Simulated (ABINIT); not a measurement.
# PtS (Fm-3m) in ABINIT: reference runs

Reference runs on PtS: the cell as given and a disturbed copy.

All numbers are computed with ABINIT 10.8.3 (patched build); they aren't measurements. Logs are shortened: lines on timing, memory, paths and dates and some standing lists are left out, and cuts for length are marked. The log counts tension as positive stress, the text compression.

**1. The crystal as given**

The structure is cubic, space group Fm-3m (No. 225). The conventional cell has a = 5.335 Å, b = 5.335 Å, c = 5.335 Å, α = 90.00°, β = 90.00°, γ = 90.00°. Around Pt (site symmetry m-3m) lie 6 S at 2.67 Å. S (site symmetry m-3m) is surrounded by 6 Pt at 2.67 Å.

The cell comes from a database or a generator and needn't be the stable form of this composition.

**2. Single point, PBE**

Input file run.abi:

```
# Pseudopotentials
pp_dirpath "./"
pseudos "Pt.GGA_PBE-JTH.xml, S.GGA_PBE-JTH.xml"

# Structure
structure "poscar:POSCAR"
natom 2

# Plane-wave basis
ecut 20.0
pawecutdg 40.0
pawxcdev 0

# k points
kptopt 1
ngkpt 9 9 9
nshiftk 1
shiftk 0.0 0.0 0.0

# Exchange and correlation
ixc 11

# Bands and occupations
nband 12
occopt 3
tsmear 0.00183747

# SCF cycle
nstep 100
tolvrs 1.0e-9

# Output
iomode 3
prtwf 0
prtden 0
prteig 0
prtebands 0
```

Input file POSCAR:

```
PtS
1.0
    0.0000000000      2.6675501800      2.6675501800
    2.6675501800      0.0000000000      2.6675501800
    2.6675501800      2.6675501800      0.0000000000
Pt S
1 1
Direct
    0.5000000000      0.5000000000      0.5000000000  Pt
    0.0000000000      0.0000000000      0.0000000000  S
```

Potentials or basis: JTH PAW PBE v2.0.

Launch:

```sh
abinit run.abi > log 2>&1
```

run.abo:

```text
.Version 10.8.3 of ABINIT
 Symmetries : space group Fm -3 m (#225); Bravais cF (face-center cubic)
================================================================================
 Values of the parameters that define the memory need of the present run
     intxc =       0    ionmov =       0      iscf =      17    lmnmax =      18
     lnmax =       6     mgfft =      30  mpssoang =       3    mqgrid =    3001
     natom =       2  nloc_mem =       2    nspden =       1   nspinor =       1
    nsppol =       1      nsym =      48    n1xccc =       1    ntypat =       2
    occopt =       3   xclevel =       2
       mpw =        1113          nfft =       27000          nkpt =          35
 PAW method is used; the additional fine FFT grid is defined by:
   mgfftf=        45    nfftf =     91125
================================================================================
================================================================================

--------------------------------------------------------------------------------
------------- Echo of variables that govern the present computation ------------
--------------------------------------------------------------------------------
 -outvars: echo values of preprocessed input variables --------
            acell      1.0000000000E+00  1.0000000000E+00  1.0000000000E+00 Bohr
              amu      1.95080000E+02  3.20660000E+01
             ecut      2.00000000E+01 Hartree
              ixc          11
         kptrlatt        9    0    0      0    9    0      0    0    9
          kptrlen      6.41606821E+01
            natom           2
            nband          12
            ngfft          30      30      30
          ngfftdg          45      45      45
             nkpt          35
            nstep         100
             nsym          48
           ntypat           2
           occopt           3
        pawecutdg      4.00000000E+01 Hartree
         pawxcdev           0
           prtden           0
        prtebands           0
           prteig           0
            prtwf           0
            rprim      0.0000000000E+00  5.0409392673E+00  5.0409392673E+00
                       5.0409392673E+00  0.0000000000E+00  5.0409392673E+00
                       5.0409392673E+00  5.0409392673E+00  0.0000000000E+00
          spgroup         225
           tolvrs      1.00000000E-09
           tsmear      1.83747000E-03 Hartree
            typat      1  2
           useylm           1
           xangst      2.6675501800E+00  2.6675501800E+00  2.6675501800E+00
                       0.0000000000E+00  0.0000000000E+00  0.0000000000E+00
            xcart      5.0409392673E+00  5.0409392673E+00  5.0409392673E+00
                       0.0000000000E+00  0.0000000000E+00  0.0000000000E+00
             xred      5.0000000000E-01  5.0000000000E-01  5.0000000000E-01
                       0.0000000000E+00  0.0000000000E+00  0.0000000000E+00
            znucl       78.00000   16.00000

================================================================================

 chkinp: Checking input parameters for consistency.

================================================================================
== DATASET  1 ==================================================================

--- !DatasetInfo
iteration_state: {dtset: 1, }
dimensions: {natom: 2, nkpt: 35, mband: 12, nsppol: 1, nspinor: 1, nspden: 1, mpw: 1113, }
cutoff_energies: {ecut:  20.0, pawecutdg:  40.0, }
electrons: {nelect:   1.60000000E+01, charge:   0.00000000E+00, occopt:   3.00000000E+00, tsmear:   1.83747000E-03, }
meta: {optdriver: 0, ionmov: 0, optcell: 0, iscf: 17, paral_kgb: 0, }
...

 Exchange-correlation functional for the present dataset will be:
  GGA: Perdew-Burke-Ernzerhof functional - ixc=11
  J.P.Perdew, K.Burke, M.Ernzerhof, PRL 77, 3865 (1996)

 Real(R)+Recip(G) space primitive vectors, cartesian coordinates (Bohr,Bohr^-1):
 R(1)=  0.0000000  5.0409393  5.0409393  G(1)= -0.0991879  0.0991879  0.0991879
 R(2)=  5.0409393  0.0000000  5.0409393  G(2)=  0.0991879 -0.0991879  0.0991879
 R(3)=  5.0409393  5.0409393  0.0000000  G(3)=  0.0991879  0.0991879 -0.0991879
 Unit cell volume ucvol=  2.5619131E+02 bohr^3
 Angles (23,13,12)=  6.00000000E+01  6.00000000E+01  6.00000000E+01 degrees

 Coarse grid specifications (used for wave-functions):

 getcut: wavevector=  0.0000  0.0000  0.0000  ngfft=  30  30  30
         ecut(hartree)=     20.000   => boxcut(ratio)=   2.09265

 Fine grid specifications (used for densities):

 getcut: wavevector=  0.0000  0.0000  0.0000  ngfft=  45  45  45
         ecut(hartree)=     40.000   => boxcut(ratio)=   2.16786

--- Pseudopotential description ------------------------------------------------
- pspini: atom type   1  psp file is ./Pt.GGA_PBE-JTH.xml
 Pseudopotential format is: paw10
 basis_size (lnmax)=  6 (lmn_size= 18), orbitals=   0   0   1   1   2   2
 Spheres core radius: rc_sph= 2.51621648
 Shapefunction is SIN type: shapef(r)=[sin(pi*r/rshp)/(pi*r/rshp)]**2
 Radius for shape functions =  2.25451594
 Compensation charge density is not taken into account in XC energy/potential

- pspini: atom type   2  psp file is ./S.GGA_PBE-JTH.xml
 Pseudopotential format is: paw10
 basis_size (lnmax)=  4 (lmn_size=  8), orbitals=   0   0   1   1
 Spheres core radius: rc_sph= 1.90380259
 Shapefunction is SIN type: shapef(r)=[sin(pi*r/rshp)/(pi*r/rshp)]**2
 Radius for shape functions =  1.40128485
 Compensation charge density is not taken into account in XC energy/potential

   5.62040222E+02                                ecore*ucvol(ha*bohr**3)
--------------------------------------------------------------------------------

[... 7 lines left out ...]

     iter   Etot(hartree)      deltaE(h)  residm     nres2
 ETOT  1  -37.260920670722    -3.726E+01 1.521E-01 1.224E+01
 ETOT  2  -37.390047254550    -1.291E-01 1.239E-02 1.705E+01
 ETOT  3  -37.326408453226     6.364E-02 5.639E-03 1.759E+00
 ETOT  4  -37.330600808212    -4.192E-03 1.313E-03 2.495E-01
 ETOT  5  -37.330206191815     3.946E-04 1.853E-03 1.659E-02
 ETOT  6  -37.330278514430    -7.232E-05 1.095E-03 5.737E-03
 ETOT  7  -37.330264879892     1.363E-05 1.773E-03 2.905E-03
 ETOT  8  -37.330263686353     1.194E-06 6.900E-04 1.624E-03
 ETOT  9  -37.330262270594     1.416E-06 6.974E-04 4.339E-04
 ETOT 10  -37.330261860372     4.102E-07 3.018E-04 2.494E-05
 ETOT 11  -37.330261968074    -1.077E-07 2.747E-04 7.807E-07
 ETOT 12  -37.330261973562    -5.488E-09 1.111E-04 7.522E-07
 ETOT 13  -37.330261973236     3.252E-10 1.530E-04 2.404E-08
 ETOT 14  -37.330261973385    -1.486E-10 6.468E-05 2.118E-09
 ETOT 15  -37.330261973409    -2.366E-11 9.347E-05 1.079E-08
 ETOT 16  -37.330261973393     1.550E-11 3.720E-05 5.732E-10

 At SCF step   16       nres2   =  5.73E-10 < tolvrs=  1.00E-09 =>converged.

 Cartesian components of stress tensor (hartree/bohr^3)
  sigma(1 1)=  5.50387141E-04  sigma(3 2)=  0.00000000E+00
  sigma(2 2)=  5.50387141E-04  sigma(3 1)=  0.00000000E+00
  sigma(3 3)=  5.50387141E-04  sigma(2 1)=  0.00000000E+00

--- !ResultsGS
iteration_state: {dtset: 1, }
comment   : Summary of ground state results
lattice_vectors:
- [  0.0000000,   5.0409393,   5.0409393, ]
- [  5.0409393,   0.0000000,   5.0409393, ]
- [  5.0409393,   5.0409393,   0.0000000, ]
lattice_lengths: [   7.12896,    7.12896,    7.12896, ]
lattice_angles: [ 60.000,  60.000,  60.000, ] # degrees, (23, 13, 12)
lattice_volume:   2.5619131E+02
convergence: {deltae:  1.550E-11, res2:  5.732E-10, residm:  3.720E-05, diffor: null, }
etotal    :  -3.73302620E+01
entropy   :   0.00000000E+00
fermie    :   2.27626465E-01
cartesian_stress_tensor: # hartree/bohr^3
- [  5.50387141E-04,   0.00000000E+00,   0.00000000E+00, ]
- [  0.00000000E+00,   5.50387141E-04,   0.00000000E+00, ]
- [  0.00000000E+00,   0.00000000E+00,   5.50387141E-04, ]
pressure_GPa:  -1.6193E+01
xred      :
- [  5.0000E-01,   5.0000E-01,   5.0000E-01, Pt]
- [  0.0000E+00,   0.0000E+00,   0.0000E+00,  S]
cartesian_forces: # hartree/bohr
- [ -0.00000000E+00,  -0.00000000E+00,  -0.00000000E+00, ]
- [ -0.00000000E+00,  -0.00000000E+00,  -0.00000000E+00, ]
force_length_stats: {min:   0.00000000E+00, max:   0.00000000E+00, mean:   0.00000000E+00, }
...

 Integrated electronic density in atomic spheres:
 ------------------------------------------------
 Atom  Sphere_radius  Integrated_density
    1        2.51622          8.35524793
    2        1.90380          3.39890225

================================================================================

 ----iterations are completed or convergence reached----

 Mean square residual over all n,k,spin=   34.307E-08; max=  37.199E-06
 reduced coordinates (array xred) for    2 atoms
       0.500000000000      0.500000000000      0.500000000000
       0.000000000000      0.000000000000      0.000000000000
 rms dE/dt=  0.0000E+00; max dE/dt=  0.0000E+00; dE/dt below (all hartree)
    1       0.000000000000      0.000000000000      0.000000000000
    2       0.000000000000      0.000000000000      0.000000000000

 cartesian coordinates (angstrom) at end:
    1      2.66755018000000     2.66755018000000     2.66755018000000
    2      0.00000000000000     0.00000000000000     0.00000000000000

 cartesian forces (hartree/bohr) at end:
    1     -0.00000000000000    -0.00000000000000    -0.00000000000000
    2     -0.00000000000000    -0.00000000000000    -0.00000000000000
 frms,max,avg= 0.0000000E+00 0.0000000E+00   0.000E+00  0.000E+00  0.000E+00 h/b

 cartesian forces (eV/Angstrom) at end:
    1     -0.00000000000000    -0.00000000000000    -0.00000000000000
    2     -0.00000000000000    -0.00000000000000    -0.00000000000000
 frms,max,avg= 0.0000000E+00 0.0000000E+00   0.000E+00  0.000E+00  0.000E+00 e/A
 length scales=  1.000000000000  1.000000000000  1.000000000000 bohr
              =  0.529177210544  0.529177210544  0.529177210544 angstroms
 Fermi (or HOMO) energy (hartree) =   0.22763   Average Vxc (hartree)=  -0.39457
 Eigenvalues (hartree) for nkpt=  35  k points:
 kpt#   1, nband= 12, wtk=  0.00137, kpt=  0.0000  0.0000  0.0000 (reduced coord)
  -0.29544    0.13034    0.13034    0.13122    0.13122    0.13122    0.16307    0.16307
   0.16307    0.26161    0.63037    0.63063
      occupation numbers for kpt#   1
   2.00000    2.00000    2.00000    2.00000    2.00000    2.00000    2.00000    2.00000
   2.00000    0.00000    0.00000    0.00000
 prteigrs : prtvol=0 or 1, do not print more k-points.

--- !EnergyTerms
iteration_state     : {dtset: 1, }
comment             : Components of total free energy in Hartree
kinetic             :  1.24982244064582E+01
hartree             :  4.52431368742714E+00
xc                  : -6.44567504492424E+00
Ewald energy        : -3.74091587034133E+01
psp_core            :  2.19383017513305E+00
local_psp           : -1.71660345836216E+01
PAW spherical_terms :  4.47452924908549E+00
internal            : -3.73299708138554E+01
'-kT*entropy'       : -3.09932223225556E-04
total_energy        : -3.73302807460786E+01
total_energy_eV     : -1.01580868805245E+03
...

--- !EnergyTermsDC
iteration_state     : {dtset: 1, }
comment             : '"Double-counting" decomposition of free energy'
band_energy         :  1.16581018326150E+00
Ewald energy        : -3.74091587034133E+01
psp_core            :  2.19383017513305E+00
xc_dc               : -4.00489795465125E+00
PAW spherical_terms :  7.24464258500204E-01
internal            : -3.73299520411698E+01
'-kT*entropy'       : -3.09932223225556E-04
total_energy_dc     : -3.73302619733931E+01
total_energy_dc_eV  : -1.01580817722166E+03
...

--- !EnergyTermsWithPAWCore
iteration_state     : {dtset: 1, }
comment             : 'Components of total free energy, including PAW core contributions'
Total energy        : -1.88129206756548E+04
Total energy DC     : -1.88129206568821E+04
Total energy (eV)   : -5.11925650920245E+05
Total energy DC (eV): -5.11925650409414E+05
...

 Cartesian components of stress tensor (hartree/bohr^3)
  sigma(1 1)=  5.50387141E-04  sigma(3 2)=  0.00000000E+00
  sigma(2 2)=  5.50387141E-04  sigma(3 1)=  0.00000000E+00
  sigma(3 3)=  5.50387141E-04  sigma(2 1)=  0.00000000E+00

-Cartesian components of stress tensor (GPa)         [Pressure= -1.6193E+01 GPa]
- sigma(1 1)=  1.61929488E+01  sigma(3 2)=  0.00000000E+00
- sigma(2 2)=  1.61929488E+01  sigma(3 1)=  0.00000000E+00
- sigma(3 3)=  1.61929488E+01  sigma(2 1)=  0.00000000E+00

== END DATASET(S) ==============================================================
================================================================================

 -outvars: echo values of variables after computation  --------
            acell      1.0000000000E+00  1.0000000000E+00  1.0000000000E+00 Bohr
           etotal     -3.7330261973E+01
            fcart     -0.0000000000E+00 -0.0000000000E+00 -0.0000000000E+00
                      -0.0000000000E+00 -0.0000000000E+00 -0.0000000000E+00
            rprim      0.0000000000E+00  5.0409392673E+00  5.0409392673E+00
                       5.0409392673E+00  0.0000000000E+00  5.0409392673E+00
                       5.0409392673E+00  5.0409392673E+00  0.0000000000E+00
           strten      5.5038714142E-04  5.5038714142E-04  5.5038714142E-04
                       0.0000000000E+00  0.0000000000E+00  0.0000000000E+00
           xangst      2.6675501800E+00  2.6675501800E+00  2.6675501800E+00
                       0.0000000000E+00  0.0000000000E+00  0.0000000000E+00
             xred      5.0000000000E-01  5.0000000000E-01  5.0000000000E-01
                       0.0000000000E+00  0.0000000000E+00  0.0000000000E+00
 Calculation completed.
```

Wall time 25 s (1 thread of Arm Neoverse V1, shared host); peak memory 0.12 GiB.

What came out:

- Free energy: -1015.8082 eV
- Pressure: -16.2 GPa
- Band gap on the k mesh: none (metal or under the smearing width)
- Valence electrons inside the program's atomic spheres: Pt 8.36; S 3.40

Caveat: so large a pressure means that the cell lies far from this level's equilibrium, or that cutoff or potentials fall short. Spin-orbit coupling is left out, which matters for the levels of Pt.

**3. Single point, PBE (atoms moved at random, drawn with an rms of 0.05 Å)**

Input file run.abi:

```
pp_dirpath "./"
pseudos "Pt.GGA_PBE-JTH.xml, S.GGA_PBE-JTH.xml"

acell 3*1.0
rprim
     0.0000000000     5.0409392639     5.0409392639
     5.0409392639     0.0000000000     5.0409392639
     5.0409392639     5.0409392639     0.0000000000
ntypat 2
znucl 78 16
natom 2
typat 1 2
xred
     0.5045450000     0.4918210000     0.4999600000
     0.0045660000     0.0069610000     0.0002910000
chkprim 0
chksymtnons 0
tolsym 1.0e-6

ecut 20.0
pawecutdg 40.0
pawxcdev 0

kptopt 1
ngkpt 9 9 9
nshiftk 1
shiftk 0.0 0.0 0.0

ixc 11

nband 12
occopt 3
tsmear 0.00183747

nstep 100
tolvrs 1.0e-9

iomode 3
prtwf 0
prteig 0
prtebands 0
enunit 1
prtden 1
prtvha 1
prtvclmb 1
prtpot 1
```

Potentials or basis: JTH PAW PBE v2.0.

Launch:

```sh
abinit run.abi > log 2>&1
```

Wall time 3.6 min (1 thread of Arm Neoverse V1, shared host); peak memory 0.29 GiB.

It converged, with:

- Free energy: -1015.8055 eV
- Pressure: -16.1 GPa
- Largest force: 0.092 eV/Å
- Band gap on the k mesh: none (metal or under the smearing width)
- Valence electrons inside the program's atomic spheres: Pt 8.37; S 3.42

Forces in eV/Å, atoms in the order of the input:
```
Pt   0.066  0.003  0.064
S   -0.066 -0.003 -0.064
```

Stress tensor (GPa, compression positive):
```
-16.03   0.00   0.01
  0.00 -16.17   0.00
  0.01   0.00 -16.04
```

Levels at points of the mesh, in eV from the Fermi level:
```csv
k point,band 5,band 6,band 7,band 8,band 9,band 10,band 11,band 12
"(0.00, 0.00, 0.00)",-2.64,-2.63,-1.72,-1.69,-1.68,0.92,10.77,10.95
```
